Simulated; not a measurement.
# Tl, omega (AlB2-type): geometry optimisation

Computed with an electronic-structure code, DFT, BLYP, plane waves (420 eV) with PAW, scalar-relativistic. (PAW data from PBE, frozen cores regenerated.)

k-point mesh 7×7×10, Fermi-Dirac smearing 0.1 eV, no spin polarisation. Cell and atoms relax.

Starting structure:

```yaml
crystal:
  lattice:
    - [5.4111348334, 0.0, 0.0]
    - [-2.7055674167, 4.686180229, 0.0]
    - [0.0, 0.0, 3.3170256529]
  atoms:
    - { symbol: Tl, position: [0.0, 0.0, 0.0] }
    - { symbol: Tl, position: [0.3333333333, 0.6666666667, 0.5] }
    - { symbol: Tl, position: [0.6666666667, 0.3333333333, 0.5] }
hamiltonian:
  xc: blyp
  pseudopotentials:
    kind: paw
    paw:
      Tl: "pseudopotentials/Tl.paw"
basis:
  ecutwfc: 420
  fft_grid_basis: typed
kpoints:
  mp_grid: { grid: [7, 7, 10], shift: [0, 0, 0] }
magnetization:
  spin_polarized: false
scf:
  occupations: { method: fermi_dirac, width: 0.1 }
relax:
  max_steps: 60
  f_tol: 0.01
  cell: {}
```

Question: What cell does the relaxation end in?

Answer: P6/mmm with a = 5.885 Å, c = 3.592 Å (c/a = 0.610); 35.92 Å³ per atom against 28.04 at the start (28.1 %).

Question: How much energy does the relaxation gain?

Answer: 157.5 meV per atom.

Path of the relaxation (the plane waves are chosen anew near the end, which can shift the energy a little):

```csv
step,E − E(final) (meV/atom),V (Å³/atom),P (GPa),max force (eV/Å)
0,157.52,28.037,8.30,0.000
1,26.17,32.271,2.49,0.000
2,4.39,34.495,0.81,0.000
3,1.17,35.687,0.12,0.000
4,1.10,35.916,0.00,0.000
5,0.00,35.916,0.02,0.000
```

The BLYP relaxation behind this (3 atoms in its input) needed 14 s (wall time) on 2 threads of Arm Neoverse V1. The host was shared with other jobs. The program was a development build.
